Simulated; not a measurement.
Stability checks on a candidate for AgF

It was reached by relaxing an invented guess, and it needn't be the stable form of this composition.

Theory: DFT PBE, scalar-relativistic, plane waves, PAW. Settings of the last relaxation (2-atom cell): 420 eV, 18×18×18 k points, Gaussian smearing of 0.10 eV, no spin polarisation.

Space group R-3m:H (No. 166). a = 4.737 Å, b = 4.737 Å, c = 4.561 Å, α = 90.00°, β = 90.00°, γ = 120.00°
```json
{"atom": "Ag", "site": "3a", "symmetry": "-3m", "x": "0.0000", "y": "0.0000", "z": "0.0000"}
{"atom": "F", "site": "3b", "symmetry": "-3m", "x": "0.0000", "y": "0.0000", "z": "0.5000"}
```

The zero of energy is the elements' standard structures at the same level (F₂ as a molecule); no fitted shifts are applied.

Problem. These tests were run: energy against the elements; phonons at Γ. What do they show?

Solution.

| test | result |
| --- | --- |
| energy against the elements | −0.92 eV/atom |
| phonons at Γ | lowest optical mode 42 cm⁻¹ |

It fails none of these tests. Whether a mixture of other phases lies lower isn't tested here. Phonons away from Γ weren't computed.

The run for the phonons used an 18×18×18 k mesh and Fermi–Dirac smearing of 0.15 eV.

Wall times, where recorded: PBE single point (3 runs, 2 atoms), 0.73 to 2.6 s each; PBE cell relaxation (2 atoms), 66 s; PBE phonon run, 5.9 min. They ran on one thread of Intel Xeon Platinum 8488C (Sapphire Rapids). Each time covers all that its run computed. The hosts were shared with other jobs. The program was a development build.
